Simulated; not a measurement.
RbCdAuC₆N₆: from a guess to a relaxed structure

Computed with an electronic-structure code, DFT PBE, scalar-relativistic, plane waves, PAW. Cutoff 420 eV, Gaussian smearing, Γ-centred meshes. Cell and atoms relax first on a coarse mesh and then on a converged one. In between, the cell is made exact in the group found at 0.06 Å. The steps can't lower the symmetry of their start. Collinear spin is switched on along the way, since trial moments persisted in a coarse test.

Recipe of this trial structure of RbCdAuC₆N₆: cyanide-bridged rock-salt net of two metals, 1 guest cations a cell (F-43m, No. 216). Lengths were set from tabulated atomic sizes, so they are only a guess.

```cif
data_structure
_symmetry_space_group_name_H-M 'P 1'
_symmetry_Int_Tables_number 1
_cell_length_a 7.3320
_cell_length_b 7.3320
_cell_length_c 7.3320
_cell_angle_alpha 60.000
_cell_angle_beta 60.000
_cell_angle_gamma 60.000
_cell_volume 278.71
loop_
_atom_site_label
_atom_site_type_symbol
_atom_site_fract_x
_atom_site_fract_y
_atom_site_fract_z
_atom_site_occupancy
Rb1 Rb 0.75000 0.75000 0.75000 1
Cd1 Cd 0.50000 0.50000 0.50000 1
C1 C 0.81512 0.18488 0.18488 1
C2 C 0.18488 0.18488 0.81512 1
C3 C 0.81512 0.18488 0.81512 1
C4 C 0.18488 0.81512 0.81512 1
C5 C 0.81512 0.81512 0.18488 1
C6 C 0.18488 0.81512 0.18488 1
Au1 Au 0.00000 0.00000 0.00000 1
N1 N 0.70229 0.29771 0.29771 1
N2 N 0.29771 0.29771 0.70229 1
N3 N 0.70229 0.29771 0.70229 1
N4 N 0.29771 0.70229 0.70229 1
N5 N 0.70229 0.70229 0.29771 1
N6 N 0.29771 0.70229 0.29771 1
```

Energies over the elements count from the elements' standard structures at the same level (N₂ as a molecule), with no fitted energy shifts.

Question: What does it relax into?

Answer: The symmetry stays F-43m (No. 216). The volume per atom grows by 35.2 %, from 18.6 to 25.1 Å³. The shortest distance stays 1.17 Å (C–N). The energy falls by about 0.45 eV/atom (the start's value is from the coarse mesh). The end is written in a standard setting, so origin, axes and order of atoms can differ from the start's. Conventional cell: a = 11.466 Å. Rb is surrounded by 12 N at 4.09 Å and 12 C at 4.10 Å; around Cd lie 6 N at 2.34 Å; C has 1 N at 1.17 Å, 1 Au at 2.22 Å, 4 C at 3.14 Å, 1 Cd at 3.51 Å, 4 N at 4.05 Å, 2 Rb at 4.10 Å and 4 N at 4.22 Å; Au has 6 C at 2.22 Å; N is surrounded by 1 C at 1.17 Å, 1 Cd at 2.34 Å, 4 N at 3.31 Å, 1 Au at 3.39 Å, 4 C at 4.05 Å, 2 Rb at 4.09 Å and 4 C at 4.22 Å.

```xyz
15
Lattice="0.0000 5.7331 5.7331 5.7331 0.0000 5.7331 5.7331 5.7331 0.0000" Properties=species:S:1:pos:R:3 pbc="T T T"
Rb    8.5997    8.5997    8.5997
Cd    5.7331    5.7331    5.7331
C     2.2228    5.7331    5.7331
C     5.7331    5.7331    9.2434
C     5.7331    2.2228    5.7331
C     9.2434    5.7331    5.7331
C     5.7331    5.7331    2.2228
C     5.7331    9.2434    5.7331
Au    0.0000    0.0000    0.0000
N     3.3891    5.7331    5.7331
N     5.7331    5.7331    8.0771
N     5.7331    3.3891    5.7331
N     8.0771    5.7331    5.7331
N     5.7331    5.7331    3.3891
N     5.7331    8.0771    5.7331
```

Question: How does it come out in energy, and is it a metal?

Answer:

- Energy over the elements: +0.492 eV/atom
- Gap on the 6×6×6 mesh of the 15-atom cell: 0.44 eV
- Net moment per atom: 0.13 μB
- Moment by site: Au 0.8 μB

It can't be a ground state, since the elements alone are lower.

The last run used collinear spin and Gaussian smearing of 0.02 eV. Spin–orbit coupling, which can matter for Au, is left out. Kohn–Sham gaps at this level usually fall short of measured ones. The reference form of C is held partly by dispersion forces, which this level lacks. The magnetic state reached may not be the lowest. A structure relaxed within its symmetry needn't be a true minimum. In all, the 3 runs took 6.6 min on 1 thread of Intel(R) Xeon(R) Platinum 8488C (Sapphire Rapids), on a shared host. Site moments count only spheres around the atoms; the net moment includes the space between them.
